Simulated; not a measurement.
# Equation of state of MnSe

Space group F-43m (No. 216). a = 5.932 Å, b = 5.932 Å, c = 5.932 Å, α = 90.00°, β = 90.00°, γ = 90.00°
```json
{"atom": "Mn", "site": "4a", "symmetry": "-43m", "x": "0.0000", "y": "0.0000", "z": "0.0000"}
{"atom": "Se", "site": "4d", "symmetry": "-43m", "x": "0.2500", "y": "0.2500", "z": "0.7500"}
```

The runs use the primitive cell with vectors (0.000, 2.966, 2.966), (2.966, 0.000, 2.966), (2.966, 2.966, 0.000) Å, to which the k mesh refers.

The cell was built from the zincblende type and relaxed in the same program, and has space group F-43m; it needn't be a known or the stable phase.

The magnetic state is the one reached from the start moments; no search over orders was made, so it needn't be the ground state.

Levels of theory: DFT, PBE, all-electron LAPW, scalar-relativistic; DFT, PBE, PAW with the program's default frozen-core files, scalar-relativistic.

For LAPW: a Γ-centred 11×11×11 k mesh, Fermi–Dirac smearing of 0.05 eV, basis error target 1 meV/atom, spin-polarised from start moments Mn1 4 μB. PAW takes a cutoff of 420 eV at this cell. The runs share mesh, smearing and spin set-up. Plane-wave (PAW) pressures include the program's estimate of the Pulay term.

The cell above is scaled evenly, with fractional coordinates and shape held.

| V/V(cell) | V (Å³/atom) | P, LAPW (GPa) | P, PAW (GPa) | moment, LAPW (μB) | free energy over the lowest listed, PAW (meV/atom) |
| --- | --- | --- | --- | --- | --- |
| 0.9405 | 24.534 | 2.98 | 2.96 | 4.90 | 14.1 |
| 0.9700 | 25.303 | 1.47 | 1.45 | 4.95 | 3.5 |
| 1.0000 | 26.086 | 0.02 | 0.00 | 4.98 | 0.0 |
| 1.0300 | 26.869 | -1.31 | -1.33 | 4.99 | 3.3 |
| 1.0600 | 27.651 | -2.51 | -2.52 | 5.00 | 12.7 |

Question: What do Birch–Murnaghan fits to the pressures give?

Answer: LAPW: V0 = 26.10 Å³/atom, B0 = 46 GPa, B0′ = 1.8; PAW: V0 = 26.09 Å³/atom, B0 = 46 GPa, B0′ = 1.7.

PAW's V0 lies -0.03 % from the all-electron value and its B0 -0.1 %. Symmetry fixes shape and coordinates here, so this is the relaxed modulus.

Cost: 10 timed runs behind this (inputs of 2 atoms) needed 14 to 66 s of wall time each (median 39 s), on one thread (processor not recorded). Launch command: `dft run input.yaml --threads 1 --pin off --max-ram 3072MiB --backend cpu --events-out ev --progress --plain --runs-dir out`. The program was a development build.
